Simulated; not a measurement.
## PaH2 (ThH2-type structure)

Method: PBE, scalar-relativistic; collinear spin; PAW, 420 eV, 12×12×12 k-mesh, Gaussian smearing of 0.05 eV. The datasets are the program's generated set soft_2.

```xyz
3
Lattice="-2.0156 2.0156 2.0722 2.0156 -2.0156 2.0722 2.0156 2.0156 -2.0722" Properties=species:S:1:pos:R:3 pbc="T T T"
Pa    0.0000    0.0000    0.0000
H     0.0000    2.0156    1.0361
H     2.0156    0.0000    1.0361
```

The cell came from substitution into a structure type; whether the compound takes it is for experiment to say.

Magnetic state: non-magnetic, site spin moments none.

The geometry was relaxed with PBE and stays fixed; the gap of the first row includes a band path, the others are on their meshes. A negative pressure means that the level wants a smaller cell.

```csv
level,k-mesh,gap (eV),P (GPa),f electrons (Löwdin),rough cost (core-min)
PBE,12×12×12,metal,-0.1,1.62,–
r²SCAN,"12×12×12, 500 eV",metal,-0.5,1.57,1.5
PBEsol,12×12×12,metal,-4.3,1.61,–
"PBE with spin–orbit coupling, moments started along [001]",12×12×12,metal,-0.1,1.57,2
```

(1) Give the gap and the pressure for LDA (12×12×12).

Answer:

(1) Gap zero (metallic), pressure -6.0 GPa.

**Why the levels differ.**

The pressures rise from LDA over PBEsol to PBE. The gradient terms favour an uneven density and so weaken the binding; PBEsol's are smaller than PBE's, and LDA has none.

The run wasn't fully tested for a lower electronic state.

Pressures are a third of the stress tensor's trace; costs are rough, on shared cores (Arm Neoverse V2).
